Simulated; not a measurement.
Level of theory: DFT PBE, scalar-relativistic, plane waves, PAW, and for the lanthanide a 4f-in-core norm-conserving potential. Settings: cutoff 690 eV, Γ-centred meshes spaced at most about 0.3 Å⁻¹, and about 0.25 Å⁻¹ or finer for metals (2π included), Gaussian smearing. No spin polarisation.

Each guess is relaxed in cell and atoms at zero pressure, on a coarse mesh first where it starts far from rest and then on a converged one. The steps can't lower the symmetry of the start, but it can rise. Energies are static (0 K, no zero-point motion).

Two unrelaxed guesses for Li2Sm:

A.

```yaml
crystal:
  lattice:
    - [4.31064, 0.00000, 0.00000]
    - [-2.15532, 3.73312, 0.00000]
    - [0.00000, 0.00000, 5.56023]
  atoms:
    - { symbol: Li, position: [0.00000, 0.00000, 0.00000] }
    - { symbol: Li, position: [0.00000, 0.00000, 0.50000] }
    - { symbol: Li, position: [0.33333, 0.66667, 0.25000] }
    - { symbol: Li, position: [0.66667, 0.33333, 0.75000] }
    - { symbol: Sm, position: [0.33333, 0.66667, 0.75000] }
    - { symbol: Sm, position: [0.66667, 0.33333, 0.25000] }
```

B.

```yaml
crystal:
  lattice:
    - [1.93103, 1.11488, 3.82619]
    - [-1.93103, 1.11488, 3.82619]
    - [0.00000, -2.22976, 3.82619]
  atoms:
    - { symbol: Li, position: [0.72400, 0.72400, 0.72400] }
    - { symbol: Li, position: [0.27600, 0.27600, 0.27600] }
    - { symbol: Sm, position: [0.50000, 0.50000, 0.50000] }
```

Task: Do they relax into the same structure? If not, which is lower?

Result: No. B ends lower, by 137 meV/atom. A: P6_3/mmc at 14.9 Å³/atom → P6_3/mmc (Ni2In type) at 25.4 Å³/atom; B: R-3m at 16.5 Å³/atom → R-3m at 26.3 Å³/atom. Counting all near atoms (those within 1.25 times the shortest distance at each site; a plus sign parts nearer from farther groups; a slash parts the counts of unlike sites), the end of A has Li 5+6/2+12, Sm 5+6 and the end of B has Li 12, Sm 12. End of A. Conventional cell: a = 5.375 Å, c = 6.081 Å. Li on a site of symmetry -3m is surrounded by 2 Li at 3.04 Å, 6 Li at 3.46 Å and 6 Sm at 3.46 Å; Li on a site of symmetry -6m2 is surrounded by 5 Sm at 3.04–3.10 Å and 6 Li at 3.46 Å; around Sm lie 5 Li at 3.04–3.10 Å, 6 Li at 3.46 Å and 6 Sm at 4.34 Å. End of B. Conventional cell: a = 3.370 Å, c = 24.062 Å. Li is surrounded by 3 Li at 3.15 Å, 6 Li at 3.37 Å and 3 Sm at 3.39 Å; Sm has 6 Sm at 3.37 Å and 6 Li at 3.39 Å.

Ends held by symmetry can be saddle points. Neither end is the lowest form computed: that has Li and Sm ordered on fcc sites, space group P-3m1 (No. 164) and lies 4 meV/atom below the better end. Even the lowest of the cells shown lies +0.11 eV/atom against the elements. Some structure types and database cells were kept out of the candidates from the start, so a known form may be missing.

The lanthanide is trivalent by construction, without f bands, f moments or other valences. The reference runs of the other elements, and any phases without the lanthanide, used 420 eV, which shifts energies against them by under 10 meV/atom. The lanthanide's reference is the lowest of its hcp, dhcp and fcc cells.
